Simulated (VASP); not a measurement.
TiAs:

```
Ti As
1.0
     0.00000    2.88157    2.88157
     2.88157    0.00000    2.88157
     2.88157    2.88157    0.00000
Ti As
1 1
Direct
  0.00000 0.00000 0.00000
  0.75000 0.75000 0.75000
```

The cell was built by a generator and needn't be a form met in nature.

| Item | Value |
| --- | --- |
| Program | VASP 6.6.1 |
| Task | relaxation of cell and atoms |
| Functional | r2SCAN |
| Dispersion | D3(BJ) |
| Potentials or basis | VASP PAW PBE potentials, release 64 (Ti_sv, As) |
| Cutoff | 600 eV |
| k mesh | 8 × 8 × 8 |
| Occupations | gaussian, width 0.05 eV |
| Spin | no spin polarisation |

At the start: pressure -2.1 GPa; volume 23.93 Å³/atom.

Where does the relaxation end?

Over 3 steps the energy falls by 4.4 meV/atom and the volume is 23.29 Å³/atom (-2.7 %); space group F-43m (No. 216, to 0.05 Å).

Step by step:
| step | energy change (eV) | largest force (eV/Å) | pressure (GPa) | volume (Å³) |
| --- | --- | --- | --- | --- |
| 1 | 0.0000 | 0.0000 | -2.13 | 47.85 |
| 2 | -0.0041 | 0.0000 | 1.69 | 45.68 |
| 3 | -0.0087 | 0.0000 | 0.00 | 46.57 |

Final structure:
```
Ti As
1.0
     0.00000    2.85565    2.85565
     2.85565    0.00000    2.85565
     2.85565    2.85565    0.00000
Ti As
1 1
Cartesian
  0.0000 0.0000 0.0000
  4.2835 4.2835 4.2835
```

Caveat: the PAW data sets were made with another functional, which shifts forces and pressure a little; pairwise dispersion overbinds metals, which lowers pressure and volume.

Timing: the r2SCAN+D3(BJ) cell relaxation behind this (2 atoms in its input) took 3.2 min of wall time on one MPI rank of Intel Xeon 6975P-C (Granite Rapids). The command was `mpirun -np 1 vasp_std > vasp.out`. The host was shared with other jobs, which can slow a run.
